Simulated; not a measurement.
The elements of this relaxed trial crystal are hidden behind letters.

```
lattice vectors (Å)
   4.1794    0.0000    0.0000
   0.0000    4.1794    0.0000
   0.0000    0.0000    4.7803
fractional positions
X 0.5000 0.5000 0.0000
Z 0.1924 0.5000 0.5000
Z 0.8076 0.5000 0.5000
Z 0.5000 0.1924 0.5000
Z 0.5000 0.8076 0.5000
```

Level of theory: DFT PBE, scalar-relativistic, plane waves, PAW. The final run on the 5-atom cell used 420 eV, a Γ-centred 10×10×8 mesh, 0.10 eV smearing and no spin polarisation.

```
Space group                                : P4/mmm (No. 123)
Conventional cell                          : a = 4.179 Å, c = 4.780 Å
Volume per atom                            : 16.70 Å³
Density                                    : 3.62 g/cm³
Energy over the elements                   : +0.42 eV/atom
Gap on the 10×10×8 mesh of the 5-atom cell : 0 eV (a metal)
```

Energies are uncorrected and count from the elements' standard states at the same level.

Problem. X is a lanthanide and Z is a p-block element of period 2. Which elements are they?

Solution. X = La, Z = B, so the formula is LaB4. Density times volume gives a mean mass of 3.62 × 16.70/1.6605 = 36.4 u per atom, and this set has 36.4 u. Among the elements that the hints allow, noble gases aside, only these give it. La has 8 B at 2.71 Å; around B lie 1 B at 1.61 Å, 2 B at 1.82 Å, 1 B at 2.57 Å and 2 La at 2.71 Å.

The cell is a metal run without spin; a magnetic state may lie lower. A structure relaxed within its symmetry needn't be a true minimum.

Wall times with 5 atoms in the input, where recorded: PBE single point, 1.7 s; PBE cell relaxation (2 runs), 21 to 48 s each. They ran on one thread of Intel Xeon at 2.7 GHz. Launch command: `dft run input.yaml --threads 1 --pin off --max-ram 2560MiB --backend cpu --events-out ev --progress --plain --runs-dir out`. This isn't a like-for-like benchmark. The hosts were shared, and the program was a development build.
